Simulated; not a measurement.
# MnO2, rutile type: two electronic states of one cell, part 2 of 2

Aim: solve MnO2, rutile type (a structure type of another compound, with these elements put in) from each of its saved states, at one geometry and mesh, and see which is lowest and how they differ.

DFT, r2SCAN, with U_eff = 2.52 eV on Mn d, plane waves, PAW.

## (4) State B: the run

The input, input.yaml:

```yaml
crystal:
  lattice:
    - [4.40955811, 0.0, 0.0]
    - [0.0, 4.40955811, 0.0]
    - [0.0, 0.0, 2.89863042]
  atoms:
    - { symbol: Mn, position: [0.0, 0.0, 0.0], spin: 3.0 }
    - { symbol: Mn, position: [0.5, 0.5, 0.5], spin: -3.0 }
    - { symbol: O, position: [0.304, 0.304, 0.0] }
    - { symbol: O, position: [0.696, 0.696, 0.0] }
    - { symbol: O, position: [0.804, 0.196, 0.5] }
    - { symbol: O, position: [0.196, 0.804, 0.5] }
kpoints:
  mp_grid: { grid: [5, 5, 8], shift: [0, 0, 0] }
  band_path:
    path:
      - [0.0, 0.0, 0.0]
      - [0.0, 0.5, 0.0]
      - [0.5, 0.5, 0.0]
      - [0.0, 0.0, 0.0]
      - [0.0, 0.0, 0.5]
      - [0.0, 0.5, 0.5]
      - [0.5, 0.5, 0.5]
      - [0.0, 0.0, 0.5]
      - [0.0, 0.5, 0.0]
      - [0.0, 0.5, 0.5]
      - [0.5, 0.5, 0.0]
    npoints: 6
magnetization:
  spin_polarized: true
scf:
  occupations: { method: fermi_dirac }
  lower_state_search: "off"
  max_iter: 200
hamiltonian:
  pseudopotentials: { kind: paw }
  xc: r2scan
  hubbard:
    projectors: all-electron-ortho-atomic
    sites: [{ species: Mn, l: d, u_eff: 2.52 }]
basis:
  ecutwfc: 500
  fft_grid_basis: typed
output:
  forces: true
  stress: true
  eigenvalues: true
  bader: true
  populations: true
  elf: true
  write_potential: true
  volumetric_format: npy
  dos:
    e_range: [-12, 8]
    de: 0.05
    projected: { site_lists: { Mn: [Mn], O: [O] } }
checkpoint:
  read: saved_state
```

Log:

```text
Warning: RAYON_NUM_THREADS=1 ignored (pool sized by the plan → 1); use --threads N
Mn: projections on atomic orbitals take those of the free atom [Ne] 3s2 3p6 3d5 4s2, of charge +0.00 (hamiltonian.pseudopotentials.projection_atoms); the dataset's partial waves leave at most 9.0e-7 of an orbital's norm unspanned inside its sphere
O: projections on atomic orbitals take those of the free atom [He] 2s2 2p4, of charge +0.00 (hamiltonian.pseudopotentials.projection_atoms); the dataset's partial waves leave at most 1.9e-8 of an orbital's norm unspanned inside its sphere
Engine: dft, x86_64-unknown-linux-gnu
Pseudopotentials: kind: paw
Pseudopotential: Mn, paw, valence charge 15, recommended cutoff 500 eV (meta_gga), Mn.paw
Pseudopotential: O, paw, valence charge 6, recommended cutoff 500 eV (meta_gga), O.paw
Functional definition: r2SCAN
  parameter k0 = 0.174
  parameter k1 = 0.065
  parameter a1 = 4.9479
  exchange = r2scan_x(k0 = k0, k1 = k1, a1 = a1)
  correlation = r2scan_c
Crystal: 6 atoms, lattice volume = 56.362 Å³
Basis set: ecut = 500 eV, 1431 PW (Γ), exchange–correlation on 144×144×96 points (64 copies of the dense FFT grid, shifted against one another)
Bands: 36, of which v1, the nominal top of the filled ones, is band 27 counted from 1 (26 counted from 0)
Symmetry: 8 space group operations
Space group: Cmmm (ITA 65), of the structure as read, at distance tolerance 3.8e-5 Å
Magnetic group: BNS 136.498 (UNI 1158), of the structure as read, at distance tolerance 3.8e-5 Å
k-points: 45 of 200
Non-local potential: Mn, projectors of the file, l = 0: 3, l = 1: 2, l = 2: 3, l = 3: 1
Non-local potential: O, projectors of the file, l = 0: 2, l = 1: 2, l = 2: 1
PAW form: soft (Blöchl's): semilocal exchange-correlation on the pseudo side does not see the compensation charge
PAW frozen core: Mn, regenerated for the run's functional (the file was generated under x = pbe(κ = 0.804, μ = 0.2195149727645171), c = pbe(β = 0.06672455060314922))
PAW frozen core: O, regenerated for the run's functional (the file was generated under x = pbe(κ = 0.804, μ = 0.2195149727645171), c = pbe(β = 0.06672455060314922))
PAW one-centre angular grid: Mn, 590 points (default); XC on 160 Gauss nodes
PAW one-centre angular grid: O, 302 points (default); XC on 160 Gauss nodes
Initial density: read from a saved state, or passed on in memory by an earlier SCF of this step, an earlier step, the calling program or the single point that the run made first
Starting moments: Σ|m| = 6 μB on 2 of 6 sites; this step starts from the density that it was given
Initial wavefunctions: pseudopotential atomic-orbital guess
Functional: x = r2scan, c = r2scan; τ floored in thin density (d = 2e-4 eV/Å³)
iter 1 solved again at ethr=3.16e-5 eV; its pass at ethr=3.10e-3 eV (dr2=1.71e-2 eV) is discarded
SCF iter   1: F=-10080.578437 eV  HF=-10079.823381 eV  |F-HF|=7.55e-1  |Δ(HF+E_count)|=         —  Δρ=1.66e-2 (↑1.63e-2 ↓1.66e-2)  dr2=1.69e-2  dr2_τ=5.09e-3  dr2_m=7.96e-2  M=0.000 μB ∫|m|=6.319 μB  β_m=0.30  ethr=3.16e-5  ⟨swp⟩=1.9  Hψ=18237  notcnv=0
preconditioner: auto → Resta (q_TF=auto, 2.709 Å⁻¹)  ε∞=7.2  [insulator: Δε(μ)=0.640 eV  Ē_g=12.279 eV  σ=0.100 eV  W_gap=0.91  n_scr=18 (ndim 8)  ℏωp=30.5 eV  f_vac=0.026  D(μ)=0.02/eV (n_scr^D=0)  ε∞_Penn≈7.2]
spin=Collinear: Resta preconditioning applied to the charge; magnetization (m = ρ↑ − ρ↓) channel mixes plain (no charge-response kernel on spin).
SCF iter   2: F=-10080.599316 eV  HF=-10080.319613 eV  |F-HF|=2.80e-1  |Δ(HF+E_count)|=   4.96e-1  Δρ=1.19e-2 (↑1.16e-2 ↓1.19e-2)  dr2=8.47e-3  dr2_τ=1.43e-2  dr2_m=4.08e-2  M=-0.000 μB ∫|m|=6.320 μB  β_m=0.30  ethr=3.14e-5  ⟨swp⟩=2.0  Hψ=6842  notcnv=0  κ⁻¹=1.0e0(r=1)
SCF iter   3: F=-10080.604835 eV  HF=-10080.494992 eV  |F-HF|=1.10e-1  |Δ(HF+E_count)|=   1.75e-1  Δρ=6.55e-3 (↑6.44e-3 ↓6.55e-3)  dr2=6.88e-4  dr2_τ=4.45e-3  dr2_m=1.94e-2  M=-0.000 μB ∫|m|=6.321 μB  β_m=1.00  ethr=1.57e-5  ⟨swp⟩=2.0  Hψ=6840  notcnv=0  κ⁻¹=1.1e-1(r=2)
SCF iter   4: F=-10080.609487 eV  HF=-10080.609261 eV  |F-HF|=2.26e-4  |Δ(HF+E_count)|=   1.14e-1  Δρ=3.25e-4 (↑3.22e-4 ↓3.25e-4)  dr2=4.81e-5  dr2_τ=1.21e-5  dr2_m=3.24e-5  M=-0.000 μB ∫|m|=6.323 μB  β_m=1.00  ethr=1.27e-6  ⟨swp⟩=3.0  Hψ=7910  notcnv=0  κ⁻¹=5.7e-3(r=3)
SCF iter   5: F=-10080.609492 eV  HF=-10080.609469 eV  |F-HF|=2.25e-5  |Δ(HF+E_count)|=   2.08e-4  Δρ=1.87e-4 (↑1.87e-4 ↓1.85e-4)  dr2=3.73e-5  dr2_τ=1.55e-6  dr2_m=8.69e-7  M=-0.000 μB ∫|m|=6.324 μB  β_m=1.00  ethr=8.91e-8  ⟨swp⟩=2.0  Hψ=5670  notcnv=0  κ⁻¹=7.1e-5(r=4)
SCF iter   6: F=-10080.609499 eV  HF=-10080.609499 eV  |F-HF|=2.86e-7  |Δ(HF+E_count)|=   2.95e-5  Δρ=6.29e-5 (↑6.29e-5 ↓6.19e-5)  dr2=4.68e-6  dr2_τ=1.17e-7  dr2_m=4.77e-8  M=-0.000 μB ∫|m|=6.324 μB  β_m=0.30  ethr=6.91e-8  ⟨swp⟩=2.0  Hψ=4929  notcnv=0
Mixer restart at iter 6: flushing history
spin-set hold released at iteration 6 (site moments contracting): the magnetisation degrees of freedom join the quasi-Newton model from the next iteration; the mixer history was flushed
SCF iter   7: F=-10080.609501 eV  HF=-10080.609500 eV  |F-HF|=1.48e-6  |Δ(HF+E_count)|=   9.20e-7  Δρ=3.67e-5 (↑3.67e-5 ↓3.63e-5)  dr2=1.80e-6  dr2_τ=7.33e-8  dr2_m=5.69e-8  M=-0.000 μB ∫|m|=6.324 μB  β_m=0.30  ethr=8.67e-9  ⟨swp⟩=2.1  Hψ=4411  notcnv=0  κ⁻¹=1.0e0(r=1)
SCF iter   8: F=-10080.609501 eV  HF=-10080.609500 eV  |F-HF|=9.06e-7  |Δ(HF+E_count)|=   8.01e-7  Δρ=2.86e-5 (↑2.86e-5 ↓2.83e-5)  dr2=1.13e-6  dr2_τ=2.95e-8  dr2_m=7.99e-8  M=-0.000 μB ∫|m|=6.324 μB  β_m=0.30  ethr=3.33e-9  ⟨swp⟩=1.0  Hψ=3240  notcnv=0  κ⁻¹=5.0e-2(r=2)
SCF iter   9: F=-10080.609502 eV  HF=-10080.609502 eV  |F-HF|=4.44e-8  |Δ(HF+E_count)|=   1.14e-6  Δρ=1.73e-5 (↑1.72e-5 ↓1.73e-5)  dr2=2.32e-7  dr2_τ=4.01e-9  dr2_m=1.10e-7  M=-0.000 μB ∫|m|=6.325 μB  β_m=0.30  ethr=2.10e-9  ⟨swp⟩=2.2  Hψ=5478  notcnv=0  κ⁻¹=5.6e-3(r=3)
SCF iter  10: F=-10080.609502 eV  HF=-10080.609502 eV  |F-HF|=1.41e-8  |Δ(HF+E_count)|=   1.01e-7  Δρ=1.03e-5 (↑1.03e-5 ↓1.01e-5)  dr2=3.41e-8  dr2_τ=1.58e-9  dr2_m=4.53e-8  M=-0.000 μB ∫|m|=6.325 μB  ethr=1.85e-10  ⟨swp⟩=7.4  Hψ=18184  notcnv=0
the search or the solves at the SCF's close seem to have found levels that the self-consistency loop had missed (the run counts 2). By its estimate they hold under 1e-12 electrons; where the run keeps them, the occupations were computed again with them
SCF 1 converged in 10 iterations: F = -10080.609502 eV  dr2 = 3.41e-8
NSCF: frozen V_eff on 61 k-points
this state was not tested for a lower state beside it, because the mixer in use, unlike msr1, does not test its closes by its own steps (another_mixer; see scf.mixing.algorithm and scf.lower_state_search)
SCF converged after 10 iterations
Magnetization: -0.0000 μB (27.0000 up, 27.0000 down)
Absolute magnetization: 6.3434 μB (∫|ρ↑−ρ↓|, with the PAW one-centre terms)
Spin contamination: 3.0703 ħ² per cell (⟨S²⟩ above its minimum at these occupations)
Per-site moments (μB) at R_I (Å): [(2.6047246435674656, 0.7820015331575777), (-2.604751065720776, 0.7820015331575778), (-0.009361857128645427, 0.7820015331575777), (-0.009361857128645314, 0.7820015331575779), (0.00937778757659268, 0.7820015331575778), (0.009377787576592815, 0.7820015331575778)]
Free energy (F): -10080.609502 eV
Harris-Foulkes:  -10080.609502 eV  (|F-HF|=1.41e-8)
Internal energy: -10080.608143 eV  (E = F + TS)
E sigma→0 (E₀):  -10080.608822 eV
Entropy (-TS):   -0.001359 eV (-0.226 meV/atom)
Fermi energy:    10.310221 eV
--- Per-component energies (eV) ---
  E_band       = -671.449088
  E_kinetic    = 1299.630994
  E_local      = -5470.093835  (includes V_loc(G=0)·N_el)
  E_nonlocal   = 663.552830
  E_hartree    = 2143.251426
  E_xc         = -512.062575
  E_vxc        = -743.207767  (∫ρ·V_xc dr)
  E_hubbard    = 3.217649  (on-site DFT+U / exact-exchange correction)
  E_vhub       = -5.952656  (the Hubbard potential's part of the band-sum identity)
  E_paw        = -3247.065327  (= ΣΔE_a)
  E_vpaw       = -750.292559  (= ΣTr[D̂ρ^β])
  E_aug_tail   = 0.004162  (compensation charges beyond the density's cutoff)
  E_vtau       = 48.416909  (kinetic-family band-sum trace: ∫τ·v_τ [+ j·A + Jᵃ·Aᵃ] dr)
  E_ewald      = -4960.349618
  E_core_change = -0.693850  (= ΣΔE_core)
  E_smearing   = -0.001359  (= −TS)
  E_closure    = -0.000000  (closes the sum)
  Σ components = -10080.609502   (vs F -10080.609502, Δ=0.00e0)
--- Forces (eV/Å), atoms counted from 1 ---
  atom   1  Mn    -0.00000000    -0.00000000     0.00000000
  atom   2  Mn     0.00000000     0.00000000     0.00000000
  atom   3  O      0.20288578     0.20288578     0.00000000
  atom   4  O     -0.20288578    -0.20288578     0.00000000
  atom   5  O      0.20291049    -0.20291049     0.00000000
  atom   6  O     -0.20291049     0.20291049     0.00000000
  max |Σ_I F_I| component: 5.55e-17 eV/Å
--- Stress (GPa, compression-positive) ---
       -3.023520      -0.000038       0.000000
       -0.000038      -3.023520       0.000000
        0.000000       0.000000      -4.189273
  P = ⅓ Tr σ = -3.4121 GPa (-34.121 kbar)
--- Band table (eV; the first three rows and the last of 90) ---
  k-point 0 ↑: bands = ["-75.5432", "-71.3499", "-42.9871", "-42.9556", "-42.9033", "-38.8024", "-38.7536", "-38.7237", "-10.4638", "-8.6144", "-8.2773", "-8.2570", "2.0227", "3.2725", "3.2826", "4.4898", "4.5107", "6.2225", "6.3109", "6.3814", "6.4643", "6.8262", "7.3604", "8.7421", "9.3037", "9.3621", "9.9447", "10.5849", "11.6939", "12.5092", "13.4798", "13.9780", "14.5851", "15.2834", "18.8160", "22.0337"]
  k-point 1 ↑: bands = ["-75.5421", "-71.3487", "-43.0009", "-42.9534", "-42.9023", "-38.8196", "-38.7524", "-38.7205", "-10.3159", "-8.5765", "-8.3032", "-8.2771", "2.2500", "3.4022", "3.4180", "4.2072", "4.4506", "5.8477", "6.1727", "6.6589", "6.7211", "6.7473", "7.3780", "8.2898", "8.9502", "9.3236", "9.7801", "10.7473", "11.8217", "12.8115", "13.4027", "13.7882", "14.3352", "15.0489", "19.3349", "22.7055"]
  k-point 2 ↑: bands = ["-75.5395", "-71.3458", "-43.0339", "-42.9482", "-42.8999", "-38.8613", "-38.7496", "-38.7128", "-9.9134", "-8.5206", "-8.3668", "-8.3268", "2.8733", "3.6960", "3.7641", "3.8170", "4.4979", "4.9920", "6.0165", "6.1219", "7.1893", "7.2467", "7.3927", "7.4993", "8.0309", "9.3348", "9.3532", "11.0732", "11.9743", "13.2252", "13.3192", "13.5710", "13.9855", "14.4041", "20.6336", "24.2322"]
  k-point 44 ↓: bands = ["-75.5361", "-71.3414", "-43.0800", "-42.9410", "-42.8968", "-38.9201", "-38.7460", "-38.7023", "-8.7373", "-8.6857", "-8.5777", "-8.5577", "2.7144", "3.5753", "3.8515", "4.3401", "4.5434", "5.1341", "5.6237", "5.6393", "6.0470", "6.3301", "7.0018", "8.2674", "9.0079", "9.1115", "9.2508", "12.0269", "12.1341", "12.7246", "13.0984", "13.2243", "14.2198", "14.3130", "22.7634", "23.2524"]
Occupation matrices written to <dir>
--- Löwdin populations: 6 sites ---
  site symbol       q [e]    m [muB]
     0     Mn     13.4515     2.9160
     1     Mn     13.4515    -2.9160
     2      O      6.7196    -0.0130
     3      O      6.7196    -0.0130
     4      O      6.7196     0.0130
     5      O      6.7196     0.0130
  spilling = 0.004046 (of n_electrons = 54.000000)
--- Bader charges: 6 sites ---
  site symbol  charge [e]  shift [e]    m [muB]
     0     Mn      2.0774     0.0096     2.9028
     1     Mn      2.0774     0.0096    -2.9029
     2      O     -1.0387     0.0048    -0.0236
     3      O     -1.0387     0.0048    -0.0236
     4      O     -1.0387     0.0048     0.0236
     5      O     -1.0387     0.0048     0.0236
  estimated error of the sums over rays = 5.3e-4 e
```

Wall time 53 s (1 thread of an x86-64 CPU, shared host); peak memory 0.74 GiB.

## (5) What state B looks like

Counts of states in windows (eV from the Fermi level; tetrahedra), total and projected:

| from | to | total | up | down | Mn d | O p |
| --- | --- | --- | --- | --- | --- | --- |
| -9.0 | -8.0 | 0.07 | 0.04 | 0.04 | 0.04 | 0.03 |
| -8.0 | -7.0 | 1.92 | 0.96 | 0.96 | 1.01 | 0.86 |
| -7.0 | -6.0 | 4.64 | 2.32 | 2.32 | 2.06 | 2.47 |
| -6.0 | -5.0 | 4.66 | 2.33 | 2.33 | 2.44 | 2.11 |
| -5.0 | -4.0 | 4.63 | 2.32 | 2.32 | 1.64 | 2.83 |
| -4.0 | -3.0 | 5.01 | 2.51 | 2.51 | 1.24 | 3.62 |
| -3.0 | -2.0 | 3.48 | 1.74 | 1.74 | 0.69 | 2.71 |
| -2.0 | -1.0 | 4.19 | 2.10 | 2.10 | 0.45 | 3.67 |
| -1.0 | 0.0 | 1.38 | 0.69 | 0.69 | 0.11 | 1.26 |
| 0.0 | 1.0 | 0.36 | 0.18 | 0.18 | 0.26 | 0.07 |
| 1.0 | 2.0 | 3.41 | 1.71 | 1.71 | 2.12 | 1.06 |
| 2.0 | 3.0 | 3.51 | 1.75 | 1.75 | 2.91 | 0.52 |
| 3.0 | 4.0 | 4.21 | 2.10 | 2.10 | 3.01 | 1.05 |

On the mesh the valence top lies at -0.37 eV and the conduction bottom at 0.27 eV on this scale.

Gathered by element (positive charge: electrons given up): Löwdin charges also hold the electrons that the projection spills.

| element | atoms | Bader charge (e) | Bader volume (Å³) | Löwdin charge (e) | Bader moment, size (μB) |
| --- | --- | --- | --- | --- | --- |
| Mn | 2 | +2.08 | 6.6 | +1.55 | 2.90 |
| O | 4 | -1.04 | 10.8 | -0.72 | 0.02 |

Löwdin charges rest on a small set of atomic orbitals that misses 0.4 % of the electrons, so they need not add up to the cell's charge and can differ from Bader's even in sign.

Occupation eigenvalues of the Hubbard shells:

| atom | shell | spin | eigenvalues |
| --- | --- | --- | --- |
| Mn1 | d | up | 0.47 0.48 0.99 0.99 0.99 |
| Mn1 | d | down | 0.08 0.14 0.15 0.31 0.32 |
| Mn2 | d | up | 0.08 0.14 0.15 0.31 0.32 |
| Mn2 | d | down | 0.47 0.48 0.99 0.99 0.99 |

The main site moments: Mn1 up, Mn2 down.

## (6) Results

What follows sums up all 2 parts.

| state | free energy (meV/atom) | largest site moment (μB) | size of the net moment (μB/cell) | gap (eV) | pressure (GPa) | largest force (eV/Å) | SCF cycles |
| --- | --- | --- | --- | --- | --- | --- | --- |
| A | 5.0 | 2.69 | 6.02 | semimetal | -1.6 | 0.27 | 10 |
| B | 0.0 | 2.60 | 0.00 | 0.64 | -3.4 | 0.29 | 10 |

What this shows: State B wins by 5.0 meV per atom over A. They differ in kind: A is a semimetal, B is gapped. At the same volume their pressures differ by 1.8 GPa. Every run converged, so convergence alone does not show that a state is the lowest.
